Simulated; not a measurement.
Cu Kα1 powder pattern (kinematic, no thermal factors).
2θ (°) (relative intensity): 15.48 (1), 17.07 (2), 18.90 (2), 23.12 (3), 24.52 (67), 25.29 (1), 29.78 (100), 30.28 (95), 31.25 (11), 34.55 (32), 35.82 (45), 36.77 (2), 38.34 (18), 40.05 (4), 40.61 (6), 40.99 (2), 42.45 (13), 43.18 (13), 44.90 (1), 47.27 (10), 50.26 (9), 51.02 (1), 51.71 (29), 51.92 (19), 53.16 (25), 53.17 (17), 53.78 (26), 58.69 (16), 59.56 (14), 61.40 (3), 61.86 (3), 62.73 (19), 62.98 (3), 63.41 (14), 63.83 (12), 63.96 (15), 64.66 (11), 65.19 (4), 67.94 (10), 71.62 (3), 72.86 (4), 73.19 (3), 75.19 (4), 75.92 (2), 76.73 (4), 77.69 (2), 78.22 (1), 78.71 (2), 79.14 (7), 80.54 (5), 81.05 (5), 81.39 (2), 82.09 (5), 84.18 (4), 84.46 (4), 86.43 (5), 86.46 (4), 87.75 (1), 87.91 (3), 88.56 (7), 88.69 (4), 88.91 (2)

The pattern is computed from a structure relaxed with the program, DFT PBE, scalar-relativistic, plane waves, PAW. No spin polarisation. Its elements are Ge, O, Sn.

Question: Give the structure.

Answer: Sn3GeO8.
Space group P2 (No. 3). a = 4.693 Å, b = 5.720 Å, c = 5.190 Å, α = 90.00°, β = 91.28°, γ = 90.00°
```json
{"atom": "Sn", "site": "1b", "symmetry": "2", "x": "0.0000", "y": "0.1749", "z": "0.5000"}
{"atom": "Sn", "site": "1d", "symmetry": "2", "x": "0.5000", "y": "0.6580", "z": "0.5000"}
{"atom": "Sn", "site": "1a", "symmetry": "2", "x": "0.0000", "y": "0.8346", "z": "0.0000"}
{"atom": "Ge", "site": "1c", "symmetry": "2", "x": "0.5000", "y": "0.3397", "z": "0.0000"}
{"atom": "O", "site": "2e", "symmetry": "1", "x": "0.7228", "y": "0.3885", "z": "0.6934"}
{"atom": "O", "site": "2e", "symmetry": "1", "x": "0.2485", "y": "0.1193", "z": "0.8384"}
{"atom": "O", "site": "2e", "symmetry": "1", "x": "0.7263", "y": "0.5958", "z": "0.1670"}
{"atom": "O", "site": "2e", "symmetry": "1", "x": "0.2240", "y": "0.8928", "z": "0.3352"}
```

A pattern alone doesn't exclude other cells with like lines; this is the one computed.

The structure comes from a generated guess; another structure or a mixture of phases may lie lower.

Wall times with 12 atoms in the input, where recorded: PBE cell relaxation, 58 s; PBE single point, 1.9 min. They ran on 4 threads of Arm Neoverse V2. Launch command: `dft run input.yaml --threads 4 --pin off --max-ram 8192MiB --backend cpu --events-out ev --progress --plain --runs-dir out`. This isn't a like-for-like benchmark. The hosts were shared with other jobs. The program was a development build.
